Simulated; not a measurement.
## What DFT gives for InAgSe2

```
Se In Ag
1.0
     0.00000    6.14850    0.00000
     6.14850    0.00000    0.00000
     3.07425    3.07425   -6.02757
Se In Ag
4 2 2
Direct
  0.37500 0.37500 0.75000
  0.62500 0.12500 0.25000
  0.87500 0.87500 0.75000
  0.12500 0.62500 0.25000
  0.50000 0.50000 0.00000
  0.25000 0.75000 0.50000
  0.00000 0.00000 0.00000
  0.75000 0.25000 0.50000
```

The numbers come from plane-wave PAW DFT: PBE, no spin polarisation, 420 eV, 5×5×5 Γ-centred k points, fermi-dirac occupations (width 0.1 eV). Nothing was relaxed.

(1) Is it stable against the elements?

(2) Metal or insulator?

(3) Is the cell too large or too small?

(4) Describe some of the short contacts.

Origin: a known structure type with other elements, at an estimated volume, so it need not be a known compound. Caveats: the gap is not wide against the smearing.

## Answers

(1) -0.42 eV an atom against the elements' usual phases (free molecules for gases, crystals otherwise, with no correction for O₂ or N₂), so it is bound against them; other compounds may still compete. Relaxing would lower it.

(2) Counting bands on this mesh leaves a gap of 0.12 eV, but it is narrow, so a finer mesh and a narrower smearing would have to settle it.

(3) The pressure is 0.7 GPa (compression positive), so with the atoms held at these fractions the cell would first expand.

(4) Se–In at 2.65 Å: least valence density 0.39 e/Å³ and ELF 0.40 there. Se–Ag at 2.65 Å: least valence density 0.36 e/Å³ and ELF 0.21 there. These are pseudo-fields; inside the PAW spheres they differ from the all-electron ones.

Cost: the run behind this (8 atoms in its input) took 3.6 min of wall time on one thread (processor not recorded). Launch command: `dft run input.yaml --threads 1 --pin off --max-ram 2560MiB --backend cpu --events-out ev --progress --plain --runs-dir out`. The program was a development build.
